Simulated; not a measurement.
**What moves the gap on the k mesh of BN?**

```xyz
2
Lattice="0.0000 1.8124 1.8124 1.8124 0.0000 1.8124 1.8124 1.8124 0.0000" Properties=species:S:1:pos:R:3 pbc="T T T"
B     0.0000    0.0000    0.0000
N     0.9062    0.9062    0.9062
```

Atoms are numbered in the order listed.

Conventional cell: a = 3.625 Å, b = 3.625 Å, c = 3.625 Å, α = 90.00°, β = 90.00°, γ = 90.00°. B (atom 1) has 4 N at 1.57 Å as nearest neighbours. N (atom 2) has 4 B at 1.57 Å as nearest neighbours.

The structure comes from a relaxation in the same program, started in the zincblende type, and has space group F-43m. Whether it is a known phase or the ground state wasn't checked.

Computed with DFT, PBE, all-electron LAPW, scalar-relativistic.

Numerical set-up: a Γ-centred 16×16×16 k mesh, Fermi–Dirac smearing of 0.03 eV, basis error target 0.25 meV/atom, no spin polarisation.

Semilocal functionals give too small gaps.

In this reference run the gap on the k mesh is 4.46 eV. Each change below is made alone, on the same k mesh, with fractional coordinates held unless an atom is moved; x, y and z are the Cartesian axes.

Problem. Order the changes by the shift of the gap on the k mesh, most negative first.
A. functional r2scan
B. volume scaled by 1.04
C. functional pbesol
D. atom 1 (B) moved by (0.1155, 0.1155, 0.1155) Å
E. no relativity
F. volume scaled by 0.96

Solution. D (-1.29 eV), C (-0.18 eV), B (-0.04 eV), E (+0.01 eV), F (+0.04 eV), A (+0.52 eV).

Run times: 7 timed runs behind this (inputs of 2 atoms) took 17 to 59 s of wall time each (median 19 s), on one thread (processor not recorded). Launch command of the longest: `dft run input.yaml --threads 1 --pin off --max-ram 2048MiB --backend cpu --events-out ev --progress --plain --runs-dir out`. The program was a development build.
